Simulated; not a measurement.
An ordered 4-atom cell of Zn₂SeS on the zincblende lattice (P-4m2), relaxed with r2SCAN, was run under altered settings. All numbers are computed, without spin polarisation but where a row says otherwise.

```xyz
4
Lattice="3.9091 0.0000 0.0000 0.0000 3.9091 0.0000 0.0000 0.0000 5.5227" Properties=species:S:1:pos:R:3 pbc="T T T"
S     0.0000    0.0000    0.0000
Zn    0.0000    1.9545    4.2133
Se    1.9545    1.9545    2.7613
Zn    1.9545    0.0000    1.3093
```

The base run's other keys:
```yaml
kpoints:
  mp_grid: { grid: [4, 4, 2] }
hamiltonian:
  xc: hse06
scf:
  occupations: { method: fixed }
  n_extra_bands: 5
```

It takes 15 iterations with 1675 plane waves at 420 eV and 12 k points, and leaves a mean stress of +1.49 GPa. The gap over this mesh is 2.773 eV. It ran on 4 threads of Arm Neoverse N1, on a shared host.

Outcomes, with energy and stress as changes against the base:
```csv
setting,outcome,ΔF (meV/atom),Δ mean stress (GPa),gap on the mesh (eV),iterations,wall time
hamiltonian.xc: wpbeh,converged,–,-0.2,2.658,15,24 s
"PBE hybrid, exx coeff 0.2, unscreened",converged,–,0.0,3.067,14,23 s
scf.occupations: cold 0.05,converged,0.0,0.0,2.773,15,23 s
```
A dash marks a value that wasn't obtained or can't be compared. Stress is positive in compression. The base took 24 s. The base's mesh is coarse for a hybrid, so its own values aren't converged.

- hamiltonian.xc: wpbeh. The mean stress moves by -0.2 GPa and the gap on the mesh by -0.115 eV (to 2.658). It's another functional on the same cell, so totals aren't comparable.
- PBE hybrid, exx coeff 0.2, unscreened. That is 20 % exact exchange, at all ranges, against HSE06's 25 % screened at 0.208 1/Å. The mean stress moves by 0.0 GPa and the gap on the mesh by +0.294 eV (to 3.067). Totals of different functionals aren't comparable.

Within 1 meV an atom, 0.1 GPa and 0.005 eV of the base stay: scf.occupations: cold 0.05.

Spin-orbit coupling is left out.

The stress of a hybrid is loosely converged in these runs.

The meshes of the hybrids are coarse, so their gaps aren't converged to the digits shown.
